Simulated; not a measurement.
The cell is HfSiO₄ on the sites of monoclinic HfO2 (relaxed group Pc); cell and atoms were relaxed with r2SCAN. Space group Pc (No. 7), monoclinic; a = 4.658 Å, b = 4.856 Å, c = 5.210 Å, β = 96.3° in the conventional setting, 9.76 Å³ an atom. Hf is surrounded by 7 O at 2.06–2.21 Å; Si is surrounded by 5 O at 1.68–1.95 Å; O is surrounded by 1 Si at 1.69 Å and 2 Hf at 2.06–2.20 Å; O is surrounded by 1 Si at 1.76 Å and 2 Hf at 2.10–2.21 Å; O is surrounded by 1 Si at 1.68 Å and 2 Hf at 2.07–2.18 Å; O is surrounded by 2 Si at 1.69–1.95 Å and 1 Hf at 2.14 Å.

```yaml
crystal:
  lattice:
    - [4.65632, 0.00000, 0.10611]
    - [0.00000, 4.85552, 0.00000]
    - [-0.69188, 0.00000, 5.16382]
  atoms:
    - { symbol: Hf, position: [0.28709, 0.21850, 0.72583] }
    - { symbol: Si, position: [0.76096, 0.70738, 0.79929] }
    - { symbol: Si, position: [0.76096, 0.29262, 0.29929] }
    - { symbol: Hf, position: [0.28709, 0.78150, 0.22583] }
    - { symbol: O, position: [0.45330, 0.57662, 0.89579] }
    - { symbol: O, position: [0.55201, 0.92074, 0.57896] }
    - { symbol: O, position: [0.55201, 0.07926, 0.07896] }
    - { symbol: O, position: [0.45330, 0.42338, 0.39579] }
    - { symbol: O, position: [0.02574, 0.06483, 0.38364] }
    - { symbol: O, position: [0.92089, 0.52323, 0.11649] }
    - { symbol: O, position: [0.92089, 0.47677, 0.61649] }
    - { symbol: O, position: [0.02574, 0.93517, 0.88364] }
```

3 runs of the program on this cell differ in the functional (and in the settings that go with it). Levels are in eV from each run's valence top; v1 is the last filled band, c1 the first empty one.

Run A, mean stress 0.0 GPa (compression positive):

| point | v5 | v3 | v1 | c1 | c2 | c3 |
| --- | --- | --- | --- | --- | --- | --- |
| Γ | -1.16 | -0.60 | -0.01 | 5.64 | 5.77 | 5.81 |
| Z | -1.26 | -1.00 | -0.07 | 5.03 | 5.68 | 5.85 |
| D | -1.51 | -1.14 | -0.44 | 5.49 | 5.49 | 6.05 |
| B | -1.72 | -1.40 | -0.35 | 5.69 | 5.69 | 5.97 |
| A | -1.65 | -1.05 | -0.48 | 5.34 | 5.34 | 5.89 |
| E | -1.67 | -1.27 | -0.44 | 5.34 | 5.34 | 6.01 |

Run B, mean stress -0.6 GPa (compression positive):

| point | v5 | v3 | v1 | c1 | c2 | c3 |
| --- | --- | --- | --- | --- | --- | --- |
| Γ | -1.14 | -0.59 | -0.01 | 7.71 | 7.79 | 7.87 |
| Z | -1.34 | -1.00 | -0.09 | 7.06 | 7.72 | 7.92 |
| D | -1.52 | -1.15 | -0.45 | 7.54 | 7.54 | 8.14 |
| B | -1.74 | -1.42 | -0.36 | 7.75 | 7.75 | 8.05 |
| A | -1.66 | -1.07 | -0.52 | 7.37 | 7.37 | 7.96 |
| E | -1.69 | -1.28 | -0.45 | 7.36 | 7.36 | 8.11 |

Run C, mean stress -0.6 GPa (compression positive):

| point | v5 | v3 | v1 | c1 | c2 | c3 |
| --- | --- | --- | --- | --- | --- | --- |
| Γ | -1.14 | -0.59 | -0.01 | 6.93 | 7.02 | 7.10 |
| Z | -1.33 | -1.00 | -0.09 | 6.29 | 6.94 | 7.14 |
| D | -1.51 | -1.15 | -0.45 | 6.77 | 6.77 | 7.36 |
| B | -1.73 | -1.41 | -0.36 | 6.97 | 6.97 | 7.27 |
| A | -1.66 | -1.06 | -0.52 | 6.60 | 6.60 | 7.18 |
| E | -1.69 | -1.28 | -0.45 | 6.58 | 6.58 | 7.33 |

Q: Match the runs to r2SCAN, HSE06, PBE0.

A: A is r2SCAN, B is PBE0, C is HSE06. In order of the gap: r2SCAN 4.82, HSE06 6.01, PBE0 6.78 eV. The stress vanishes for r2SCAN, which relaxed the cell.

Spin-unpolarised throughout. Whether this structure exists isn't addressed.

No spin-orbit coupling is included; it can move band edges with weight on the heavy atoms by tenths of an eV.

The program warns that its thresholds are loose for a hybrid's stress.

The meshes of the hybrids are coarse, so their gaps aren't converged to the digits shown.

Wall-clock times with 12 atoms in the input: PBE band structure, 17 s; r2SCAN single point, 19 s; r2SCAN relaxation, 42 s; PBE relaxation, 2 min; PBE0 single point, 2 min; HSE06 single point, 2.5 min. They ran on one NVIDIA H100 GPU, with 2 threads of AMD EPYC 7R13 (Zen 3). Each time covers all that its run computed. The hosts were shared, and the program was a development build.
